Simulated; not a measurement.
# Hf/ZnO/Hf: conductance against the thickness of the layer, part 2 of 5

Aim: the conductance of Hf/ZnO/Hf junctions as the barrier thickens. Both electrodes are Hf hcp(0001); the barrier is ZnO wurtzite(0001) (whole bilayers). In the first transport cell, after relaxation, the nearest pair of electrode and barrier is Hf–O at 2.06 Å, along the normal, at the lower face and Hf–Zn at 2.97 Å, at a slant, at the upper one. All share a net of side 3.29 Å, which strains the lower electrode by +2.8 % and the barrier by +0.0 %, against typed lattice constants near PBE's. The first steps treat the bulk electrodes alone.

PBE DFT, plane waves, PAW files (the session's first sound run).

So far: Set-up; Layer spacing of the electrode.

## 3. Relaxing the interfaces

System of this step: Hf/ZnO/Hf. The cell holds 16 atoms: 8 Hf, 4 O and 4 Zn. Its edges and angles: a = 3.290 Å, b = 3.290 Å, c = 44.246 Å, α = 90.0°, β = 90.0°, γ = 120.0°. Vacuum lies along c.

Tunnelling depends exponentially on distance, so the interfaces are relaxed first. A short slab in vacuum serves: only the barrier and the layers next to it are taken over, and later cells can add or drop layers in the barrier's middle. The dipole correction removes the field that unlike faces would set up across the vacuum.

Input file input.yaml:

```yaml
crystal:
  lattice:
    - [3.29, 0.0, 0.0]
    - [-1.645, 2.8492235785, 0.0]
    - [0.0, 0.0, 44.2455773567]
  atoms:
    - { symbol: Hf, position: [0.33333333, 0.66666667, 0.1808090317] }
    - { symbol: Hf, position: [0.0, 0.0, 0.2367533591] }
    - { symbol: Hf, position: [0.33333333, 0.66666667, 0.2926976864] }
    - { symbol: Hf, position: [0.0, 0.0, 0.3486420137] }
    - { symbol: O, position: [0.0, 0.0, 0.404240791] }
    - { symbol: Zn, position: [0.33333333, 0.66666667, 0.418615109] }
    - { symbol: O, position: [0.33333333, 0.66666667, 0.4641337827] }
    - { symbol: Zn, position: [0.0, 0.0, 0.4785081007] }
    - { symbol: O, position: [0.0, 0.0, 0.5240267745] }
    - { symbol: Zn, position: [0.33333333, 0.66666667, 0.5384010925] }
    - { symbol: O, position: [0.33333333, 0.66666667, 0.5839197662] }
    - { symbol: Zn, position: [0.0, 0.0, 0.5982940843] }
    - { symbol: Hf, position: [0.33333333, 0.66666667, 0.6513579863] }
    - { symbol: Hf, position: [0.66666667, 0.33333333, 0.7073023136] }
    - { symbol: Hf, position: [0.33333333, 0.66666667, 0.7632466409] }
    - { symbol: Hf, position: [0.66666667, 0.33333333, 0.8191909683] }
kpoints:
  mp_grid: { grid: [8, 8, 1] }
scf:
  occupations: { method: fermi_dirac, width: 0.1 }
  max_iter: 150
hamiltonian:
  xc: pbe
efield:
  axis: 3
  dipole_correction: true
relax:
  f_tol: 0.04
  max_steps: 60
output:
  forces: true
```

Command:

```console
$ dft run input.yaml --threads 4 --pin off --max-ram 10240MiB --backend cpu --events-out ev --progress --plain --runs-dir out
```

Numbers of over 12 decimals in the logs are rounded to 6 here.

The program printed:

```text
[...]
Crystal: 16 atoms, lattice volume = 414.756 Å³
Basis set: ecut = 420 eV, 8271 PW (Γ), exchange–correlation on 48×48×600 points (8 copies of the dense FFT grid, shifted against one another)
Bands: 168, of which v1, the nominal top of the filled ones, is band 140 counted from 1 (139 counted from 0)
Symmetry: 6 space group operations
[...]
k-points: 10 of 64 (time reversal used)
[...]
SCF iter   1: F=—  HF=-141315.744384 eV  |F-HF|=—  |Δ(HF+E_count)|=         —  Δρ=7.29e-3  dr2=3.94e1  ethr=1.77e-3  p=0.014 e·Å  D=6.02e-3 V/Å  ΔV_dip=-0.27 eV  dr2_dipole=5.23e1  V_vac-E_F(+/−)=4.29/4.55 eV  ⟨swp⟩=6.6  Hψ=6208  notcnv=0  defer=48
efield: sawtooth ramp at fractional position 0.9500 (placed from the atoms, in the widest stretch of the axis that holds none; the zero of the levels goes with the place), width 0.1000; the density the first Hamiltonian is built on has a dipole p = 0.014 e·Å; the dipole correction subtracts the counter field D = 6.02e-3 V/Å, which shifts the + side's vacuum level by -0.27 eV against the − side's; the planar-averaged density in the ramp window peaks in size at 9.5e-5 e/Å³
[...]
SCF iter   2: F=—  HF=-141315.605504 eV  |F-HF|=—  |Δ(HF+E_count)|=   1.39e-1  Δρ=4.33e-3  dr2=1.03e0  ethr=1.77e-3  p=-0.005 e·Å  D=-2.20e-3 V/Å  ΔV_dip=0.10 eV  dr2_dipole=1.13e0  V_vac-E_F(+/−)=4.29/4.19 eV  ⟨swp⟩=2.1  Hψ=2103  notcnv=0  defer=61
[...]
SCF iter   8: F=-141315.569278 eV  HF=-141315.569285 eV  |F-HF|=7.09e-6  |Δ(HF+E_count)|=   2.54e-6  Δρ=2.27e-5  dr2=1.03e-5  ethr=1.43e-8  p=-0.001 e·Å  D=-5.89e-4 V/Å  ΔV_dip=0.03 eV  dr2_dipole=5.30e-7  V_vac-E_F(+/−)=4.29/4.26 eV  ⟨swp⟩=5.8  Hψ=6269  notcnv=0
WARN: efield: at this solve's end the planar-averaged density reaches 3.74e-5 e/Å³ inside the ramp window [0.9274, 0.0726] (bound 1e-5 e/Å³); by the running means of the window's planes the mean density over a ramp is at most 3.71e-5 e/Å³, which is held to the bound (the quickstart, § The vacuum guard, A window that rings); the window's nearer edge stands 4.79 Å from this solve's nearest atom along the axis. Its work [...]
SCF 1 converged in 8 iterations: F = -141315.569278 eV  dr2 = 1.03e-5
[...]
relax step   1: F+E_penalty+E_count = -141315.56927762 eV  Δ(F+E_penalty+E_count) = +0.000e0 eV  max|allowed force component| = 1.469e0 eV/Å  Δτ_max = 0.0000 Å  (8 SCF iters, dr2 threshold 4.00e-5 eV, accepted)
[...]
SCF iter   1: F=—  HF=-141316.366186 eV  |F-HF|=—  |Δ(HF+E_count)|=         —  Δρ=1.03e-2  dr2=6.49e0  ethr=2.31e-3  p=-0.001 e·Å  D=-5.88e-4 V/Å  ΔV_dip=0.03 eV  dr2_dipole=2.64e0  V_vac-E_F(+/−)=4.28/4.26 eV  ⟨swp⟩=1.0  Hψ=6098  notcnv=0  defer=19
efield: sawtooth ramp at fractional position 0.9500 (handed on by an earlier solve), width 0.1000; the density the first Hamiltonian is built on has a dipole p = -0.001 e·Å; the dipole correction subtracts the counter field D = -5.88e-4 V/Å, which shifts the + side's vacuum level by +0.03 eV against the − side's; the planar-averaged density in the ramp window peaks in size at 3.4e-5 e/Å³
[...]
SCF iter   2: F=—  HF=-141316.127726 eV  |F-HF|=—  |Δ(HF+E_count)|=   2.38e-1  Δρ=5.58e-3  dr2=9.68e-1  ethr=2.31e-3  p=-0.001 e·Å  D=-2.99e-4 V/Å  ΔV_dip=0.01 eV  dr2_dipole=1.83e-1  V_vac-E_F(+/−)=4.19/4.18 eV  ⟨swp⟩=2.4  Hψ=2454  notcnv=0  defer=24
[...]
SCF iter   8: F=-141316.066747 eV  HF=-141316.066751 eV  |F-HF|=3.93e-6  |Δ(HF+E_count)|=   4.75e-6  Δρ=3.28e-5  dr2=5.13e-6  ethr=3.57e-8  p=0.000 e·Å  D=5.10e-7 V/Å  ΔV_dip=-0.00 eV  dr2_dipole=2.98e-6  V_vac-E_F(+/−)=4.19/4.19 eV  ⟨swp⟩=3.6  Hψ=6429  notcnv=0
[...]
SCF 2 converged in 8 iterations: F = -141316.066747 eV  dr2 = 5.13e-6
relax step   2: F+E_penalty+E_count = -141316.06674729 eV  Δ(F+E_penalty+E_count) = -4.975e-1 eV  max|allowed force component| = 7.057e-1 eV/Å  Δτ_max = 0.1949 Å  (8 SCF iters, dr2 threshold 1.00e-4 eV, accepted)
[...]
SCF iter   7: F=-141316.176463 eV  HF=-141316.176486 eV  |F-HF|=2.30e-5  |Δ(HF+E_count)|=   2.20e-6  Δρ=3.62e-5  dr2=2.23e-5  ethr=1.11e-8  p=-0.002 e·Å  D=-7.26e-4 V/Å  ΔV_dip=0.03 eV  dr2_dipole=8.74e-6  V_vac-E_F(+/−)=4.24/4.20 eV  ⟨swp⟩=5.5  Hψ=6981  notcnv=0
[...]
SCF 3 converged in 7 iterations: F = -141316.176463 eV  dr2 = 2.23e-5
relax step   3: F+E_penalty+E_count = -141316.17646273 eV  Δ(F+E_penalty+E_count) = -1.097e-1 eV  max|allowed force component| = 4.169e-1 eV/Å  Δτ_max = 0.1131 Å  (7 SCF iters, dr2 threshold 3.11e-5 eV, accepted)
[...]
relax step   4: F+E_penalty+E_count = -141316.12340288 eV  Δ(F+E_penalty+E_count) = +5.306e-2 eV  max|allowed force component| = 1.337e0 eV/Å  Δτ_max = 0.1947 Å  (7 SCF iters, dr2 threshold 4.01e-5 eV, rejected (line search))
[...]
relax step   5: F+E_penalty+E_count = -141316.21196967 eV  Δ(F+E_penalty+E_count) = -3.551e-2 eV  max|allowed force component| = 6.142e-2 eV/Å  Δτ_max = 0.0974 Å  (11 SCF iters, accepted)
SCF iter   1: F=—  HF=-141316.215632 eV  |F-HF|=—  |Δ(HF+E_count)|=         —  Δρ=1.34e-3  dr2=9.69e-2  ethr=1.61e-4  p=-0.001 e·Å  D=-3.25e-4 V/Å  ΔV_dip=0.01 eV  dr2_dipole=2.56e-4  V_vac-E_F(+/−)=4.22/4.21 eV  ⟨swp⟩=2.2  Hψ=2591  notcnv=0  defer=64
[...]
SCF iter   8: F=-141316.212998 eV  HF=-141316.212998 eV  |F-HF|=7.80e-9  |Δ(HF+E_count)|=   7.39e-9  Δρ=2.35e-6  dr2=7.38e-8  ethr=3.57e-11  p=-0.001 e·Å  D=-3.59e-4 V/Å  ΔV_dip=0.02 eV  dr2_dipole=5.35e-10  V_vac-E_F(+/−)=4.23/4.21 eV  ⟨swp⟩=4.4  Hψ=8072  notcnv=0
[...]
SCF 6 converged in 8 iterations: F = -141316.212998 eV  dr2 = 7.38e-8
relax step   6: F+E_penalty+E_count = -141316.21299822 eV  Δ(F+E_penalty+E_count) = -1.029e-3 eV  max|allowed force component| = 2.379e-2 eV/Å  Δτ_max = 0.0192 Å  (8 SCF iters, accepted)
SCF converged after 8 iterations
Free energy (F): -141316.212998 eV
[...]
Internal energy: -141315.872781 eV  (E = F + TS)
E sigma→0 (E₀):  -141316.042889 eV
Entropy (-TS):   -0.340218 eV (-21.264 meV/atom)
Fermi energy:    9.338563 eV
Dipole field:    D = -0.000381 V/Å  (p = -0.000873 e·Å, saw-weighted, corrected)
Work function:   Φ+ = 4.2283 eV   Φ− = 4.2115 eV
Levels:          The Fermi level and band energies are counted from a zero that moves with the ramp; work functions are not
Vacuum region:   at the solve's end the planar-averaged density reaches 2.97e-5 e/Å³ inside the ramp window [0.9274, 0.0726] (bound 1e-5 e/Å³); by the running means of the window's planes the mean density over a ramp is at most 2.92e-5 e/Å³, which is held to the bound (the quickstart, § The vacuum guard, A window that rings)
[...]
--- Forces (eV/Å), atoms counted from 1 ---
  atom   1  Hf     0.00000000    -0.00000000    -0.00312534
  atom   2  Hf    -0.00000000     0.00000000     0.00459570
  atom   3  Hf     0.00000000    -0.00000000    -0.00235971
  atom   4  Hf    -0.00000000     0.00000000     0.01116583
  atom   5  O      0.00000000    -0.00000000     0.00282471
  atom   6  Zn     0.00000000    -0.00000000    -0.02379405
  atom   7  O     -0.00000000     0.00000000     0.00701613
  atom   8  Zn    -0.00000000     0.00000000    -0.01019490
  atom   9  O      0.00000000    -0.00000000     0.00422660
  atom  10  Zn     0.00000000    -0.00000000     0.00390894
  atom  11  O     -0.00000000     0.00000000     0.00955244
  atom  12  Zn    -0.00000000     0.00000000     0.00114406
  atom  13  Hf    -0.00000000     0.00000000    -0.00618047
  atom  14  Hf     0.00000000    -0.00000000    -0.00186565
  atom  15  Hf    -0.00000000     0.00000000     0.00184601
  atom  16  Hf     0.00000000    -0.00000000     0.00121290
  max |Σ_I F_I| component: 2.68e-5 eV/Å
--- Relaxed structure (6 steps of the walk, 5 accepted, 0 SCFs on fresh bases) ---
  F+E_penalty+E_count = -141316.21299822 eV   max|allowed force component| = 2.379e-2 eV/Å
  atoms:
    - { symbol: Hf, position: [0.333333, 0.666667, 0.186828] }
    - { symbol: Hf, position: [3.8486150515908106e-17, -3.52727107471268e-17, 0.239915] }
    - { symbol: Hf, position: [0.333333, 0.666667, 0.297531] }
    - { symbol: Hf, position: [3.6133903578124226e-17, -3.52727107471268e-17, 0.354167] }
    - { symbol: O, position: [4.508876738075413e-17, -3.52727107471268e-17, 0.400769] }
    - { symbol: Zn, position: [0.333333, 0.666667, 0.416885] }
    - { symbol: O, position: [0.333333, 0.666667, 0.460658] }
    - { symbol: Zn, position: [4.3012096524301814e-17, -3.52727107471268e-17, 0.477123] }
    - { symbol: O, position: [4.4378603678432466e-17, -3.52727107471268e-17, 0.521269] }
    - { symbol: Zn, position: [0.333333, 0.666667, 0.537242] }
    - { symbol: O, position: [0.333333, 0.666667, 0.581563] }
    - { symbol: Zn, position: [4.054030448294208e-17, -3.52727107471268e-17, 0.599392] }
    - { symbol: Hf, position: [0.333333, 0.666667, 0.650977] }
    - { symbol: Hf, position: [0.666667, 0.333333, 0.705096] }
    - { symbol: Hf, position: [0.333333, 0.666667, 0.763991] }
    - { symbol: Hf, position: [0.666667, 0.333333, 0.816734] }
```

Elapsed: 2.6 min, on 4 threads of Arm Neoverse V1, shared host; peak memory 1.8 GiB; 10 min of CPU time.

Relaxation path:

```tsv
step	energy less that of the first step (eV)	largest force component (eV/Å)
1	0.0000	1.4693
2	-0.4975	0.7057
3	-0.6072	0.4169
4	-0.5541	1.3367
5	-0.6427	0.0614
6	-0.6437	0.0238
```

Relaxation step 4 was tried and not accepted.

Forces are held to the 6 operations that the run works with; a distortion that breaks them can't arise in this run.

The atoms that moved most (Å):

```tsv
atom	dx	dy	dz	length
Hf1	0.000	0.000	0.266	0.266
Hf4	0.000	0.000	0.244	0.244
Hf3	0.000	0.000	0.214	0.214
O7	0.000	0.000	-0.154	0.154
O5	0.000	0.000	-0.154	0.154
Hf2	0.000	0.000	0.140	0.140
O9	0.000	0.000	-0.122	0.122
Hf16	0.000	0.000	-0.109	0.109
```

This step gave:

* free energy: -141316.2130 eV
* Fermi energy: 9.339 eV

The largest force component on a free atom ends at 0.024 eV/Å. At one or more of this run's solves the program warned of density in the dipole ramp over its bound, where dipole, forces and levels can be off.

[end of part 2 of 5]

[Logs are printed without paths, hosts, clocks, repeated set-up lines and the standing remarks that a program may print on its own settings, such as how far it seeks lower states.]

[Hosts, paths, dates, database ids (printed as entryN), source tags and the programs' standing remarks are cut or masked in the printed files.]
